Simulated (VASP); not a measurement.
Crystal: AlGaN2.

```
CELL_PARAMETERS angstrom
3.39244 0.00000 0.00000
0.00000 3.39244 0.00000
0.00000 0.00000 4.61321
ATOMIC_POSITIONS crystal
Al 0.50000 0.50000 0.50000
Ga 0.00000 0.00000 0.00000
N 0.00000 0.00000 0.50000
N 0.50000 0.50000 0.00000
```

The cell was built by a generator and needn't be a form met in nature.

| Property | Result |
| --- | --- |
| Program | VASP 6.6.1 |
| Task | relaxation of cell and atoms |
| Functional | PBE |
| Potentials or basis | VASP PAW PBE potentials, release 64 (Al, Ga_d, N) |
| Cutoff | 520 eV |
| k mesh | 5 × 5 × 4 |
| Occupations | gaussian, width 0.15 eV |
| Spin | no spin polarisation |

At the start: pressure -36.8 GPa; volume 13.27 Å³/atom.

How do energy, volume and symmetry change on relaxing?

Over 8 steps the energy falls by 684.4 meV/atom and the volume is 9.13 Å³/atom (-31.2 %); space group P4/mmm (No. 123, to 0.05 Å).

The path:
| step | energy change (eV) | largest force (eV/Å) | pressure (GPa) | volume (Å³) |
| --- | --- | --- | --- | --- |
| 1 | 0.0000 | 0.0000 | -36.75 | 53.09 |
| 2 | 1.9276 | 0.0000 | 38.55 | 32.96 |
| 3 | -2.4860 | 0.0000 | -18.15 | 40.18 |
| 4 | -2.6875 | 0.0000 | -5.38 | 37.46 |
| 5 | -2.7015 | 0.0000 | 0.08 | 36.61 |
| 6 | -2.6997 | 0.0000 | -2.29 | 36.91 |
| 7 | -2.7278 | 0.0000 | -0.93 | 36.71 |
| 8 | -2.7374 | 0.0000 | -0.02 | 36.52 |

Final structure:
```yaml
crystal:
  lattice:
    - [2.95748, 0.00000, 0.00000]
    - [0.00000, 2.95748, 0.00000]
    - [0.00000, 0.00000, 4.17543]
  atoms:
    - { symbol: Al, position: [0.50000, 0.50000, 0.50000] }
    - { symbol: Ga, position: [0.00000, 0.00000, 0.00000] }
    - { symbol: N, position: [0.00000, 0.00000, 0.50000] }
    - { symbol: N, position: [0.50000, 0.50000, 0.00000] }
```

Caveat: the volume moved by over 15 % at a fixed basis, so the end points are rough.

The PBE cell relaxation behind this (4 atoms in its input) took 15 s of wall time on 4 MPI ranks of Intel Xeon 6975P-C (Granite Rapids). The command was `mpirun -np 4 vasp_std > vasp.out`. The host was shared, so the time is rough.
